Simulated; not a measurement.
Input

```yaml
crystal:
  lattice:
    - [2.4833188052, 0.0, 0.0]
    - [0.0, 2.4833188052, 0.0]
    - [0.0, 0.0, 2.4833188052]
  atoms:
    - { symbol: Ir, position: [0.0, 0.0, 0.0] }
hamiltonian:
  xc: r2scan
  pseudopotentials:
    kind: paw
    paw:
      Ir: "pseudopotentials/Ir.paw"
basis:
  ecutwfc: 500
  fft_grid_basis: typed
kpoints:
  mp_grid: { grid: [14, 14, 14], shift: [0, 0, 0] }
magnetization:
  spin_polarized: false
scf:
  occupations: { method: fermi_dirac, width: 0.1 }
  lower_state_search: "off"
output:
  stress: true
```

and its output:

```
Engine: dft, x86_64-unknown-linux-gnu
Pseudopotentials: kind: paw
Pseudopotential: Ir, paw, valence charge 17, recommended cutoff 500 eV (meta_gga) 
Functional definition: r2SCAN
  parameter k0 = 0.174
  parameter k1 = 0.065
  parameter a1 = 4.9479
  exchange = r2scan_x(k0 = k0, k1 = k1, a1 = a1)
  correlation = r2scan_c
Crystal: 1 atoms, lattice volume = 15.314 Å³
Basis set: ecut = 500 eV, 389 PW (Γ), exchange–correlation on 80×80×80 points (64 copies of the dense FFT grid, shifted against one another)
Bands: 13, of which v1, the nominal top of the filled ones, is band 9 counted from 1 (8 counted from 0)
Symmetry: 48 space group operations
Space group: Pm-3m (ITA 221), of the structure as read, at distance tolerance 2.5e-5 Å
k-points: 120 of 2744
Non-local potential: Ir, projectors of the file, l = 0: 3, l = 1: 2, l = 2: 2, l = 3: 1
PAW form: soft (Blöchl's): semilocal exchange-correlation on the pseudo side does not see the compensation charge
PAW frozen core: Ir, regenerated for the run's functional (the file was generated under x = pbe(κ = 0.804, μ = 0.2195149727645171), c = pbe(β = 0.06672455060314922))
PAW one-centre angular grid: Ir, 590 points (default); XC on 160 Gauss nodes
Initial density: superposition of atomic densities (neutral atoms: chi_scale 0, normalization atom), corrected by the library's trained network
Initial wavefunctions: pseudopotential atomic-orbital guess
Functional: x = r2scan, c = r2scan; τ floored in thin density (d = 2e-4 eV/Å³)
SCF iter   1: F=-11947.618818 eV  HF=-11947.588999 eV  |F-HF|=2.98e-2  |Δ(HF+E_count)|=         —  Δρ=1.13e-2  dr2=1.22e-2  dr2_τ=3.71e-2  ethr=1.77e-3  ⟨swp⟩=5.1  Hψ=9644  notcnv=0
SCF iter   2: F=-11947.620015 eV  HF=-11947.622398 eV  |F-HF|=2.38e-3  |Δ(HF+E_count)|=   3.34e-2  Δρ=7.50e-3  dr2=6.58e-3  dr2_τ=3.45e-4  ethr=7.19e-5  ⟨swp⟩=2.3  Hψ=3520  notcnv=0  defer=18
SCF iter   3: F=-11947.621266 eV  HF=-11947.621719 eV  |F-HF|=4.53e-4  |Δ(HF+E_count)|=   6.78e-4  Δρ=2.05e-3  dr2=6.22e-4  dr2_τ=1.70e-4  ethr=3.87e-5  ⟨swp⟩=2.0  Hψ=2836  notcnv=0  defer=18
SCF iter   4: F=-11947.621529 eV  HF=-11947.621526 eV  |F-HF|=3.10e-6  |Δ(HF+E_count)|=   1.94e-4  Δρ=2.05e-4  dr2=2.94e-6  dr2_τ=7.27e-6  ethr=3.66e-6  ⟨swp⟩=2.2  Hψ=2671  notcnv=0  defer=18
SCF iter   5: F=-11947.621525 eV  HF=-11947.621524 eV  |F-HF|=4.33e-7  |Δ(HF+E_count)|=   1.44e-6  Δρ=5.86e-5  dr2=1.64e-7  dr2_τ=6.19e-8  ethr=1.73e-8  ⟨swp⟩=2.5  Hψ=2561  notcnv=0  defer=18
SCF iter   6: F=-11947.621525 eV  HF=-11947.621525 eV  |F-HF|=4.73e-9  |Δ(HF+E_count)|=   4.77e-7  Δρ=1.02e-5  dr2=1.29e-8  dr2_τ=1.17e-9  ethr=5.88e-10  ⟨swp⟩=4.1  Hψ=4875  notcnv=0
SCF 1 converged in 6 iterations: F = -11947.621525 eV  dr2 = 1.29e-8
SCF converged after 6 iterations
Free energy (F): -11947.621525 eV
Harris-Foulkes:  -11947.621525 eV  (|F-HF|=4.73e-9)
Internal energy: -11947.583735 eV  (E = F + TS)
E sigma→0 (E₀):  -11947.602630 eV
Entropy (-TS):   -0.037789 eV (-37.789 meV/atom)
Fermi energy:    23.011094 eV
--- Per-component energies (eV) ---
  E_band       = -136.518272
  E_kinetic    = 626.396735
  E_local      = -1247.727685  (includes V_loc(G=0)·N_el)
  E_nonlocal   = 76.516839
  E_hartree    = 481.248543
  E_xc         = -255.599814
  E_vxc        = -333.748178  (∫ρ·V_xc dr)
  E_paw        = -9250.757375  (= ΣΔE_a)
  E_vpaw       = -241.227154  (= ΣTr[D̂ρ^β])
  E_aug_tail   = -0.000010  (compensation charges beyond the density's cutoff)
  E_vtau       = 20.777587  (kinetic-family band-sum trace: ∫τ·v_τ [+ j·A + Jᵃ·Aᵃ] dr)
  E_ewald      = -2377.344074
  E_core_change = -0.316894  (= ΣΔE_core)
  E_smearing   = -0.037789  (= −TS)
  E_closure    = -0.000000  (closes the sum)
  Σ components = -11947.621525   (vs F -11947.621525, Δ=0.00e0)
--- Stress (GPa, compression-positive) ---
       26.626260       0.000000       0.000000
        0.000000      26.626260       0.000000
        0.000000       0.000000      26.626260
  P = ⅓ Tr σ = 26.6263 GPa (266.263 kbar)
```

Command:

```sh
dft run input.yaml --threads 1 --pin off --max-ram 3584MiB --backend cpu --events-out ev --progress --plain --runs-dir out
```

On 1 thread of Intel(R) Xeon(R) Platinum 8259CL CPU @ 2.50GHz (Skylake/Cascade Lake) (shared host) this took about 5.4 s of wall time and 4.9 s of CPU time.
